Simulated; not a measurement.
An input:

```yaml
crystal:
  lattice:
    - [-2.0383252853, 2.4793933312, 1.8175656096]
    - [2.4793933312, -2.0383252853, 1.8175656096]
    - [4.1524322564, 4.1524322564, -1.0097486757]
  atoms:
    - { symbol: "Y", position: [0.0416405376, 0.9583594624, 0.0], spin: -0.403 }
    - { symbol: "Y", position: [0.7083594624, 0.2916405376, 0.5], spin: -0.403 }
hamiltonian:
  xc: r2scan
  pseudopotentials:
    kind: paw
    paw:
      "Y": "pseudopotentials/Y.paw"
basis:
  ecutwfc: 500
  fft_grid_basis: typed
kpoints:
  mp_grid: { grid: [16, 16, 9], shift: [0, 0, 0] }
magnetization:
  spin_polarized: true
scf:
  occupations: { method: fermi_dirac, width: 0.05 }
output:
  stress: true
  write_density: true
  write_potential: true
  elf: true
  volumetric_format: npy
```

Output

```
Engine: dft, x86_64-unknown-linux-gnu
Pseudopotentials: kind: paw
Pseudopotential: Y, paw, valence charge 11, recommended cutoff 500 eV (meta_gga) 
Functional definition: r2SCAN
  parameter k0 = 0.174
  parameter k1 = 0.065
  parameter a1 = 4.9479
  exchange = r2scan_x(k0 = k0, k1 = k1, a1 = a1)
  correlation = r2scan_c
Crystal: 2 atoms, lattice volume = 70.205 Å³
Basis set: ecut = 500 eV, 1785 PW (Γ), exchange–correlation on 108×108×180 points (64 copies of the dense FFT grid, shifted against one another)
Bands: 16, of which v1, the nominal top of the filled ones, is band 11 counted from 1 (10 counted from 0)
Symmetry: 4 space group operations
Space group: C2/c (ITA 15), of the structure as read, at distance tolerance 4.1e-5 Å
Magnetic group: BNS 15.85 (UNI 92), of the structure as read, at distance tolerance 4.1e-5 Å
k-points: 617 of 2304
Non-local potential: Y, projectors of the file, l = 0: 3, l = 1: 2, l = 2: 2, l = 3: 1
PAW form: soft (Blöchl's): semilocal exchange-correlation on the pseudo side does not see the compensation charge
PAW frozen core: Y, regenerated for the run's functional (the file was generated under x = pbe(κ = 0.804, μ = 0.2195149727645171), c = pbe(β = 0.06672455060314922))
PAW one-centre angular grid: Y, 590 points (default); XC on 160 Gauss nodes
Initial density: superposition of atomic densities (chi_scale 0.1, normalization cell)
Starting moments: Σ|m| = 0.806 μB on 2 of 2 sites
Initial wavefunctions: pseudopotential atomic-orbital guess
Functional: x = r2scan, c = r2scan; τ floored in thin density (d = 2e-4 eV/Å³)
iter 1 solved again at ethr=1.31e-3 eV; its pass at ethr=3.10e-3 eV (dr2=2.88e-1 eV) is discarded
SCF iter   1: F=—  HF=-7719.309660 eV  |F-HF|=—  |Δ(HF+E_count)|=         —  Δρ=1.12e-2 (↑6.11e-3 ↓1.12e-2)  dr2=2.95e-1  dr2_τ=2.36e-3  dr2_m=9.17e-3  M=-0.634 μB ∫|m|=0.634 μB  β_m=1.00  ethr=1.31e-3  ⟨swp⟩=1.6  Hψ=115496  notcnv=0
Mixer restart at iter 1: flushing history
spin=Collinear: Kerker preconditioning applied to the charge; magnetization (m = ρ↑ − ρ↓) channel mixes plain (no charge-response kernel on spin).
SCF iter   2: F=—  HF=-7719.452999 eV  |F-HF|=—  |Δ(HF+E_count)|=         —  Δρ=7.54e-3 (↑6.34e-3 ↓7.54e-3)  dr2=1.96e-1  dr2_τ=3.39e-4  dr2_m=2.56e-3  M=-0.751 μB ∫|m|=0.751 μB  β_m=1.00  ethr=1.31e-3  ⟨swp⟩=2.0  Hψ=29590  notcnv=0
Mixer restart at iter 2: flushing history
SCF iter   3: F=—  HF=-7719.464313 eV  |F-HF|=—  |Δ(HF+E_count)|=   1.13e-2  Δρ=6.04e-3 (↑5.95e-3 ↓6.04e-3)  dr2=1.31e-1  dr2_τ=4.84e-4  dr2_m=4.44e-3  M=-1.011 μB ∫|m|=1.015 μB  β_m=0.47  ethr=8.89e-4  ⟨swp⟩=2.0  Hψ=27071  notcnv=0  κ⁻¹=1.0e0(r=1)
SCF iter   4: F=—  HF=-7719.462480 eV  |F-HF|=—  |Δ(HF+E_count)|=   1.83e-3  Δρ=3.06e-3 (↑3.06e-3 ↓1.71e-3)  dr2=1.18e-2  dr2_τ=8.60e-4  dr2_m=1.82e-3  M=-1.454 μB ∫|m|=1.503 μB  β_m=1.00  ethr=5.97e-4  ⟨swp⟩=2.6  Hψ=41657  notcnv=0  κ⁻¹=2.7e-2(r=2)
SCF iter   5: F=—  HF=-7719.482351 eV  |F-HF|=—  |Δ(HF+E_count)|=   1.99e-2  Δρ=1.64e-3 (↑1.64e-3 ↓1.43e-3)  dr2=4.98e-3  dr2_τ=7.39e-5  dr2_m=4.52e-4  M=-1.478 μB ∫|m|=1.540 μB  β_m=1.00  ethr=5.36e-5  ⟨swp⟩=2.1  Hψ=38511  notcnv=0  defer=5  κ⁻¹=2.4e-2(r=3)
SCF iter   6: F=—  HF=-7719.485986 eV  |F-HF|=—  |Δ(HF+E_count)|=   3.64e-3  Δρ=8.88e-4 (↑5.63e-4 ↓8.88e-4)  dr2=1.24e-3  dr2_τ=1.17e-5  dr2_m=6.68e-5  M=-1.401 μB ∫|m|=1.467 μB  β_m=1.00  ethr=2.26e-5  ⟨swp⟩=2.3  Hψ=37676  notcnv=0  defer=5  κ⁻¹=6.4e-3(r=4)
SCF iter   7: F=—  HF=-7719.486396 eV  |F-HF|=—  |Δ(HF+E_count)|=   4.09e-4  Δρ=3.54e-4 (↑1.85e-4 ↓3.54e-4)  dr2=1.15e-4  dr2_τ=1.92e-6  dr2_m=1.60e-5  M=-1.355 μB ∫|m|=1.423 μB  β_m=1.00  ethr=5.65e-6  ⟨swp⟩=2.6  Hψ=34420  notcnv=0  defer=16  κ⁻¹=9.0e-4(r=5)
SCF iter   8: F=—  HF=-7719.486470 eV  |F-HF|=—  |Δ(HF+E_count)|=   7.48e-5  Δρ=1.72e-4 (↑1.31e-4 ↓1.72e-4)  dr2=9.67e-6  dr2_τ=6.83e-7  dr2_m=1.11e-5  M=-1.342 μB ∫|m|=1.406 μB  β_m=1.00  ethr=5.22e-7  ⟨swp⟩=2.0  Hψ=32762  notcnv=0  defer=16  κ⁻¹=4.6e-5(r=6)
SCF iter   9: F=—  HF=-7719.486452 eV  |F-HF|=—  |Δ(HF+E_count)|=   1.79e-5  Δρ=7.52e-5 (↑6.91e-5 ↓7.52e-5)  dr2=2.25e-6  dr2_τ=1.77e-7  dr2_m=2.53e-6  M=-1.350 μB ∫|m|=1.411 μB  β_m=1.00  ethr=4.39e-8  ⟨swp⟩=2.4  Hψ=34855  notcnv=0  defer=16  κ⁻¹=1.1e-5(r=7)
SCF iter  10: F=—  HF=-7719.486461 eV  |F-HF|=—  |Δ(HF+E_count)|=   8.40e-6  Δρ=4.50e-5 (↑4.50e-5 ↓4.12e-5)  dr2=1.09e-6  dr2_τ=7.87e-8  dr2_m=8.23e-7  M=-1.354 μB ∫|m|=1.413 μB  β_m=1.00  ethr=1.02e-8  ⟨swp⟩=2.0  Hψ=34035  notcnv=0  defer=16  κ⁻¹=1.1e-6(r=8)
SCF iter  11: F=—  HF=-7719.486469 eV  |F-HF|=—  |Δ(HF+E_count)|=   8.28e-6  Δρ=2.36e-5 (↑2.36e-5 ↓2.00e-5)  dr2=4.49e-7  dr2_τ=1.31e-8  dr2_m=1.91e-7  M=-1.357 μB ∫|m|=1.416 μB  β_m=1.00  ethr=4.93e-9  ⟨swp⟩=2.0  Hψ=34026  notcnv=0  defer=16  κ⁻¹=2.9e-7(r=8)
SCF iter  12: F=—  HF=-7719.486473 eV  |F-HF|=—  |Δ(HF+E_count)|=   4.28e-6  Δρ=1.01e-5 (↑1.01e-5 ↓6.54e-6)  dr2=7.53e-8  dr2_τ=1.06e-9  dr2_m=3.33e-8  M=-1.358 μB ∫|m|=1.418 μB  β_m=1.00  ethr=2.04e-9  ⟨swp⟩=2.4  Hψ=34150  notcnv=0  defer=13  κ⁻¹=3.1e-6(r=8)
SCF iter  13: F=—  HF=-7719.486474 eV  |F-HF|=—  |Δ(HF+E_count)|=   8.45e-7  Δρ=4.93e-6 (↑4.93e-6 ↓3.49e-6)  dr2=2.70e-8  dr2_τ=5.09e-10  dr2_m=6.56e-9  M=-1.359 μB ∫|m|=1.419 μB  β_m=1.00  ethr=3.42e-10  ⟨swp⟩=3.0  Hψ=38983  notcnv=0  defer=13  κ⁻¹=1.1e-6(r=8)
SCF iter  14: F=—  HF=-7719.486474 eV  |F-HF|=—  |Δ(HF+E_count)|=   1.30e-8  Δρ=2.26e-6 (↑2.20e-6 ↓2.26e-6)  dr2=7.46e-9  dr2_τ=1.49e-10  dr2_m=1.72e-9  M=-1.360 μB ∫|m|=1.419 μB  β_m=1.00  ethr=1.23e-10  ⟨swp⟩=2.3  Hψ=33325  notcnv=0  defer=13  κ⁻¹=2.5e-6(r=8)
SCF iter  15: F=-7719.486474 eV  HF=-7719.486474 eV  |F-HF|=2.78e-9  |Δ(HF+E_count)|=   2.14e-8  Δρ=8.73e-7 (↑8.73e-7 ↓8.29e-7)  dr2=1.07e-9  dr2_τ=1.69e-11  dr2_m=1.38e-10  M=-1.360 μB ∫|m|=1.420 μB  ethr=3.39e-11  ⟨swp⟩=5.1  Hψ=102057  notcnv=0
SCF 1 converged in 15 iterations: F = -7719.486474 eV  dr2 = 1.07e-9
the search or the solves at the SCF's close seem to have found levels that the self-consistency loop had missed (the run counts 5). By its estimate they hold under 1e-12 electrons; where the run keeps them, the occupations were computed again with them
this state was not tested for a lower state beside it, because the mixer in use, unlike msr1, does not test its closes by its own steps (another_mixer; see scf.mixing.algorithm and scf.lower_state_search)
SCF converged after 15 iterations
Magnetization: -1.3598 μB (10.3201 up, 11.6799 down)
Absolute magnetization: 1.4196 μB (∫|ρ↑−ρ↓|, with the PAW one-centre terms)
Spin contamination: 0.0467 ħ² per cell (⟨S²⟩ above its minimum at these occupations)
Per-site moments (μB) at R_I (Å): [(-0.40679260526908967, 1.5104412188891259), (-0.40679260526908967, 1.5104412188891259)]
Free energy (F): -7719.486474 eV
Harris-Foulkes:  -7719.486474 eV  (|F-HF|=2.78e-9)
Internal energy: -7719.471949 eV  (E = F + TS)
E sigma→0 (E₀):  -7719.479212 eV
Entropy (-TS):   -0.014525 eV (-7.263 meV/atom)
Fermi energy:    8.748558 eV
--- Per-component energies (eV) ---
  E_band       = -279.180892
  E_kinetic    = 605.751907
  E_local      = -1272.099639  (includes V_loc(G=0)·N_el)
  E_nonlocal   = 99.275079
  E_hartree    = 402.052211
  E_xc         = -334.136502
  E_vxc        = -441.361095  (∫ρ·V_xc dr)
  E_paw        = -5683.137595  (= ΣΔE_a)
  E_vpaw       = -99.004937  (= ΣTr[D̂ρ^β])
  E_aug_tail   = 0.000007  (compensation charges beyond the density's cutoff)
  E_vtau       = 24.153122  (kinetic-family band-sum trace: ∫τ·v_τ [+ j·A + Jᵃ·Aᵃ] dr)
  E_ewald      = -1536.869510
  E_core_change = -0.307907  (= ΣΔE_core)
  E_smearing   = -0.014525  (= −TS)
  E_closure    = 0.000000  (closes the sum)
  Σ components = -7719.486474   (vs F -7719.486474, Δ=0.00e0)
--- Stress (GPa, compression-positive) ---
       -1.516511       0.056130      -0.006716
        0.056130      -1.516511      -0.006716
       -0.006716      -0.006716      -1.567924
  P = ⅓ Tr σ = -1.5336 GPa (-15.336 kbar)
--- Band table (eV; the first three rows and the last of 1234) ---
  k-point 0 ↑: bands = ["-35.6548", "-35.6044", "-15.1801", "-14.7801", "-14.7800", "-14.7290", "-14.7187", "-14.7187", "4.2558", "7.3724", "9.3613", "10.7822", "10.7839", "10.8913", "11.3737", "11.3746"]
  k-point 1 ↑: bands = ["-35.6533", "-35.6060", "-15.1670", "-14.7783", "-14.7782", "-14.7432", "-14.7206", "-14.7206", "4.3300", "7.2534", "9.3734", "10.7483", "10.7499", "10.8297", "11.3108", "11.3117"]
  k-point 2 ↑: bands = ["-35.6489", "-35.6104", "-15.1293", "-14.7839", "-14.7730", "-14.7729", "-14.7260", "-14.7259", "4.5483", "6.9162", "9.4396", "10.6562", "10.6909", "10.6924", "11.1564", "11.1573"]
  k-point 616 ↓: bands = ["-35.7812", "-35.7781", "-15.3830", "-15.3671", "-15.0578", "-15.0485", "-15.0329", "-15.0291", "6.7165", "6.9342", "8.1303", "8.1950", "9.7239", "9.7994", "11.2189", "11.7318"]
```

A run of the r2SCAN equation of state behind this (2 atoms in its input) took 59 s of wall time on 2 threads of Arm Neoverse V2, with a peak memory of 0.8 GiB. Launch command: `dft run input.yaml --threads 2 --pin off --max-ram 6144MiB --backend cpu --events-out ev --progress --plain --runs-dir out`. The host was shared, so the time is rough. The program was a development build.
